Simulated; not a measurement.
# ZrO2: Field gradients at the nuclei

The cell is a COD entry, ions relaxed with PBE at fixed cell.

```cif
data_ZrO2
_symmetry_space_group_name_H-M 'Pca2_1'
_symmetry_Int_Tables_number 29
_cell_length_a 5.2600
_cell_length_b 5.0680
_cell_length_c 5.0770
_cell_angle_alpha 90.000
_cell_angle_beta 90.000
_cell_angle_gamma 90.000
loop_
_atom_site_label
_atom_site_type_symbol
_atom_site_symmetry_multiplicity
_atom_site_Wyckoff_symbol
_atom_site_fract_x
_atom_site_fract_y
_atom_site_fract_z
Zr Zr 4 a 0.9690 0.7329 0.7535
O5 O 4 a 0.6315 0.9287 0.8894
O9 O 4 a 0.7672 0.4610 0.0011
```

One atom of each set is listed.

The numbers come from a DFT calculation (r2SCAN, plane waves and PAW (field gradients read without the response of the frozen cores, which leaves them typically 4 to 6 % off), scalar-relativistic, 500 eV cutoff, Γ-centred 4×5×5 k-points, Fermi–Dirac smearing 0.02 eV).

V_zz is the principal component of the electric field gradient with the largest magnitude, η = (V_xx − V_yy)/V_zz and C_Q = eQV_zz/h.

91Zr: I = 5/2, Q = -176.0 mb; 17O: I = 5/2, Q = -25.58 mb. Nuclear quadrupole moments: year-2017 set (Pyykkö).

**Question.** Which values are expected at the nuclei?

**Answer.** 

| site | atoms | first shell | V_zz (10²¹ V/m²) | η | C_Q (MHz) |
| --- | --- | --- | --- | --- | --- |
| Zr | 4 | 7 O at 2.04–2.26 Å | 4.49 | 0.82 | -19.1 |
| O5 | 4 | 3 Zr at 2.04–2.16 Å; also 1 Zr at 3.28 Å | -2.70 | 0.65 | 1.67 |
| O9 | 4 | 4 Zr at 2.13–2.26 Å | 2.27 | 0.23 | -1.40 |

Without spin–orbit coupling (the program notes it for Zr) the gradients can shift by some per cent, and by up to a factor of two, as the program warns.

The run took 15 s of wall time (14 s of CPU time) and 0.73 GiB at its peak, on 1 thread of AMD EPYC 9R45 (Zen 5) (x86_64; 16 cores open to the job, memory cap 3.0 GiB, no GPU), a shared host with a load of 0.2 a core.
